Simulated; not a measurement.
**YS: relaxed-ion elastic tensor**

These are results of an electronic-structure code, DFT PBE, scalar-relativistic, plane waves, PAW, not measurements. Cutoff 420 eV, 20×20×20 k-points (Γ-centred), Fermi-Dirac smearing of 0.15 eV. No spin polarisation.

Equilibrium structure at this level:
```yaml
crystal:
  lattice:
    - [0.00000, 2.76619, 2.76619]
    - [2.76619, 0.00000, 2.76619]
    - [2.76619, 2.76619, 0.00000]
  atoms:
    - { symbol: Y, position: [0.50000, 0.50000, 0.50000] }
    - { symbol: S, position: [0.00000, 0.00000, 0.00000] }
```

The cell was relaxed from a distorted copy of a database structure. In a metal, frequencies and elastic constants depend on the k mesh and the smearing, soft modes and shear constants most.

Task: Give the relaxed-ion elastic constants (GPa, Voigt order xx yy zz yz xz xy, on the Cartesian axes of the cell above).

Result:
C11 = 226.3, C12 = 26.5, C13 = 26.5, C22 = 226.3, C23 = 26.5, C33 = 226.3, C44 = 24.6, C55 = 24.6, C66 = 24.6 GPa; the others vanish.

Task: Is the crystal stable against homogeneous strain?

Result: Yes: the least eigenvalue of the tensor is 24.6 GPa.

Task: And the moduli of a polycrystal (Hill averages)?

Result: B = 93 GPa, G = 45 GPa, E = 116 GPa, ν = 0.29.

The PBE elastic-constant run behind this (2 atoms in its input) took 7.3 min (wall time) on one thread of Arm Neoverse N1, with a peak memory of 1 GiB. The command was `dft run input.yaml --threads 1 --pin off --max-ram 2560MiB --backend cpu --events-out ev --progress --plain --runs-dir out`. The host was shared with other jobs. The program was a development build.
